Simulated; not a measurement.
# Sb₂Os: rattling a relaxed structure

It was reached by relaxing an invented guess, and it needn't be the stable form of this composition.

The calculation used an electronic-structure code, DFT PBE, scalar-relativistic, plane waves, PAW. Settings: cutoff 420 eV, Γ-centred mesh 12×12×12 on the computed 3-atom cell, Gaussian smearing of 0.10 eV; no spin polarisation.

The cell below (3 atoms, space group Fm-3m (No. 225) when read loosely, R-3m at 0.01 Å) is relaxed within its symmetry.

```
CELL_PARAMETERS angstrom
2.28027 1.31652 3.71178
-2.28027 1.31652 3.71178
0.00000 -2.63303 3.71178
ATOMIC_POSITIONS crystal
Sb 0.74978 0.74978 0.74978
Sb 0.25022 0.25022 0.25022
Os 0.00000 0.00000 0.00000
```

For the test a repeat of it with 6 atoms (edges 4.55, 4.55, 7.89 Å) was strained at random (σ = 1.5 % a component), the atoms were moved at random (σ = 0.15 Å), and all was relaxed again on a coarse 6×6×6 mesh (in the run’s order of axes) with 0.20 eV smearing, with no symmetry imposed.

Spin–orbit coupling, which can matter for Os and Sb, is left out.

Question: Does it come back?

Answer: It returns, within 1 meV/atom of the unmoved cell on that mesh and with the same symmetry when read at 0.1 Å (R-3m at 0.01 Å, so small strains and shifts remain). No instability shows in this cell; modes of other wave vectors, which need another repeat, aren't tested.

Wall-clock times, where recorded: PBE single point (6 atoms), 6.6 s; PBE cell relaxation (2 runs, 3 to 6 atoms), 40 s to 1.8 min each. They ran on one thread of AMD EPYC 9R45 (Zen 5). Launch command: `dft run input.yaml --threads 1 --pin off --max-ram 2560MiB --backend cpu --events-out ev --progress --plain --runs-dir out`. This isn't a like-for-like benchmark. The hosts were shared with other jobs. The program was a development build.
